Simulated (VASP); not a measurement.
Set up this calculation in VASP 6.6.1, as the native input.

```
Task                   : band structure
Functional             : PBEsol
Potentials or basis    : VASP PAW PBE potentials, release 64 (Zr_sv, S)
Cutoff                 : 520 eV
k mesh                 : 5 × 5 × 5
Occupations            : fermi-dirac, width 0.05 eV
Spin                   : no spin polarisation
Further INCAR settings : ALGO = Normal; EDIFF = 1e-06; NBANDS = 19
```

ZrS2:

```
Zr S
1.0
     4.27540    0.00000    0.00000
    -2.13770    3.70261    0.00000
     0.00000    0.00000    3.60900
Zr S
1 2
Direct
  0.66667 0.33333 0.50000
  0.00000 0.00000 0.50000
  0.33333 0.66667 0.00000
```

The cell was built by a generator and needn't be a form met in nature.

These files were run (other wordings do the same):

POSCAR

```
ZrS2
1.0
    4.2754000000      0.0000000000      0.0000000000
   -2.1377000000      3.7026100000      0.0000000000
    0.0000000000      0.0000000000      3.6090000000
Zr S
1 2
Direct
    0.6666700000      0.3333300000      0.5000000000
    0.0000000000      0.0000000000      0.5000000000
    0.3333300000      0.6666700000      0.0000000000
```

INCAR.step1

```
PREC     = Accurate       # precision mode
ENCUT    = 520            # plane-wave cutoff, eV
EDIFF    = 1E-6           # SCF threshold, eV
ISMEAR   = -1             # smearing method
SIGMA    = 0.05           # smearing width, eV
LREAL    = False          # projectors in reciprocal space
LASPH    = True           # aspherical terms in the spheres
NELM     = 100            # most SCF steps
ALGO     = Normal         # electronic algorithm
ISIF     = 2              # what is computed and relaxed
LWAVE    = False          # write WAVECAR
LCHARG   = True           # write CHGCAR
LMAXMIX  = 4              # l up to which the mixer works
GGA      = PS             # functional
NBANDS   = 19             # bands
```

KPOINTS.step1

```
regular mesh
0
Gamma
  5 5 5
```

INCAR.step2

```
PREC     = Accurate       # precision mode
ENCUT    = 520            # plane-wave cutoff, eV
EDIFF    = 1E-6           # SCF threshold, eV
ISMEAR   = 0              # smearing method
SIGMA    = 0.05           # smearing width, eV
LREAL    = False          # projectors in reciprocal space
LASPH    = True           # aspherical terms in the spheres
NELM     = 100            # most SCF steps
ALGO     = Normal         # electronic algorithm
ISIF     = 2              # what is computed and relaxed
LWAVE    = False          # write WAVECAR
LCHARG   = False          # write CHGCAR
LMAXMIX  = 4              # l up to which the mixer works
GGA      = PS             # functional
NBANDS   = 19             # bands
ICHARG   = 11             # starting density
```

KPOINTS.step2

```
path GMKGALHA,LM,KH
15
line-mode
reciprocal
 0.0000000000  0.0000000000  0.0000000000  G
 0.5000000000  0.0000000000  0.0000000000  M

 0.5000000000  0.0000000000  0.0000000000  M
 0.3333333333  0.3333333333  0.0000000000  K

 0.3333333333  0.3333333333  0.0000000000  K
 0.0000000000  0.0000000000  0.0000000000  G

 0.0000000000  0.0000000000  0.0000000000  G
 0.0000000000  0.0000000000  0.5000000000  A

 0.0000000000  0.0000000000  0.5000000000  A
 0.5000000000  0.0000000000  0.5000000000  L

 0.5000000000  0.0000000000  0.5000000000  L
 0.3333333333  0.3333333333  0.5000000000  H

 0.3333333333  0.3333333333  0.5000000000  H
 0.0000000000  0.0000000000  0.5000000000  A

 0.5000000000  0.0000000000  0.5000000000  L
 0.5000000000  0.0000000000  0.0000000000  M

 0.3333333333  0.3333333333  0.0000000000  K
 0.3333333333  0.3333333333  0.5000000000  H
```

Potentials or basis: VASP PAW PBE potentials, release 64 (Zr_sv, S).

Launch:

```sh
$ cat potpaw_PBE.64/Zr_sv/POTCAR potpaw_PBE.64/S/POTCAR > POTCAR
$ cp INCAR.step1 INCAR
$ cp KPOINTS.step1 KPOINTS
$ mpirun -np 1 vasp_std > vasp.out
$ cp INCAR.step2 INCAR
$ cp KPOINTS.step2 KPOINTS
$ mpirun -np 1 vasp_std > vasp.out
```

Results of the run:

```yaml
Band_gap_on_the_k_mesh: 0.37 eV, indirect (least direct gap 0.44 eV)
```

Caveat: the log is that of the step along the path at fixed density, whose energy, stress, charges and moments have no meaning; an odd mesh through Γ misses points on the zone boundary, where band edges often lie.

Wall time 62 s on 1 thread of Intel(R) Xeon(R) 6975P-C (Granite Rapids) (shared host), peak memory 0.25 GiB.
